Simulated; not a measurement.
What DFT gives for La2Ni2P2NO

```
CELL_PARAMETERS angstrom
4.25489 -0.10519 0.05176
-0.10519 4.06723 -0.05492
0.10362 -0.10994 8.01558
ATOMIC_POSITIONS crystal
La 0.25619 0.25145 0.13975
La 0.76585 0.76148 0.84772
Ni 0.72843 0.27430 0.50445
Ni 0.24858 0.76355 0.52168
O 0.75176 0.23883 0.00960
N 0.24318 0.74266 0.01202
P 0.24355 0.26536 0.61720
P 0.73296 0.74456 0.38209
```

The numbers come from plane-wave PAW DFT: PBE, with U_eff = 2.72 eV on Ni d (all-electron-ortho-atomic projectors), collinear spin, 420 eV, 4×5×3 (shifted by 0.5, 0.5, 0 steps) k points, fermi-dirac occupations (width 0.1 eV). Nothing was relaxed.

The state carries no moments; the state need not be the lowest.

(1) What does the stress say?

(2) What happens at the Fermi level?

(3) Which atom feels the largest force, and which way?

Origin: a cell with a point defect, so it need not be a known compound. Caveats: the input typed no starting moments; an odd electron count with no moments left, so an order that this cell can't hold may lie lower; the k mesh is coarse if the cell is a metal; atoms or cell far from equilibrium.

Results:

(1) The pressure is -0.7 GPa (compression positive), so with the atoms held at these fractions the cell would first shrink; the forces are large, so a full relaxation may end otherwise. The principal stresses -6.6, 1.3, 3.3 GPa differ, so its shape would change too.

(2) It is a metal, with about 2.9 states/eV a cell as the mean within 0.25 eV of the Fermi level, mostly P p (29 %), N p (26 %) and Ni d (21 %).

(3) The largest is on La2: 1.81 eV/Å, components (-0.25, -0.48, 1.73). It makes 72° with the line to a nearest neighbour, O5 at 2.31 Å.

Timing: the run behind this (8 atoms in its input) took 43 s of wall time on one thread (processor not recorded). The program was a development build.
